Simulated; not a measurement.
## Notes on SrHI

```xyz
6
Lattice="4.4125 0.0039 -0.0066 0.0039 4.4217 0.0161 -0.0127 0.0311 8.5596" Properties=species:S:1:pos:R:3 pbc="T T T"
Sr    4.4001    2.1904    1.7090
Sr    2.2239    0.0302    6.8610
H     4.3830    0.0507    8.5455
H     2.1704    2.2375    0.0202
I    -0.0014    2.2823    5.9677
I     2.2022    4.4240    2.5589
```

Method: r2SCAN, no spin polarisation; PAW, plane waves to 500 eV, 4×4×2 Γ-centred mesh, fermi-dirac occupations (width 0.1 eV), atoms fixed.

(1) Which atom feels the largest force, and which way?

(2) What does the stress say?

(3) What is the formation energy?

(4) What do density and ELF say about some of the short contacts?

(5) What is the band gap?

Origin: a strained cell with displaced atoms, so it need not be a known compound. Caveats: no spin-orbit coupling, which can shift this gap by tenths of an eV; atoms or cell far from equilibrium.

Results:

(1) The largest is on Sr2 (and as large on other atoms): 1.78 eV/Å, components (-0.09, 0.13, 1.77). It makes 55° with the line to a nearest neighbour, H3 at 2.74 Å.

(2) The pressure is 0.0 GPa (compression positive), so with the atoms held at these fractions the cell is close to zero pressure; the forces are large, so a full relaxation may end otherwise. The principal stresses -2.4, 1.1, 1.3 GPa differ, so its shape would change too.

(3) -1.19 eV an atom against the elements' usual phases (free molecules for gases, crystals otherwise, with no correction for O₂ or N₂), so it is bound against them; other compounds may still compete. Relaxing would lower it.

(4) Sr–H at 2.74 Å: least valence density 0.10 e/Å³ and ELF 0.08 there, a closed-shell (ionic or weak) contact. H–H at 3.10 Å: least valence density 0.04 e/Å³ and ELF 0.07 there, a closed-shell (ionic or weak) contact. Sr–I at 3.21 Å: least valence density 0.14 e/Å³ and ELF 0.09 there, a closed-shell (ionic or weak) contact. These are pseudo-fields; inside the PAW spheres they differ from the all-electron ones.

(5) The gap is 2.75 eV, indirect (the least direct gap found is 2.77 eV).

Run time: the run behind this (6 atoms in its input) needed 32 s of wall time on 2 threads (processor not recorded). The program was a development build.
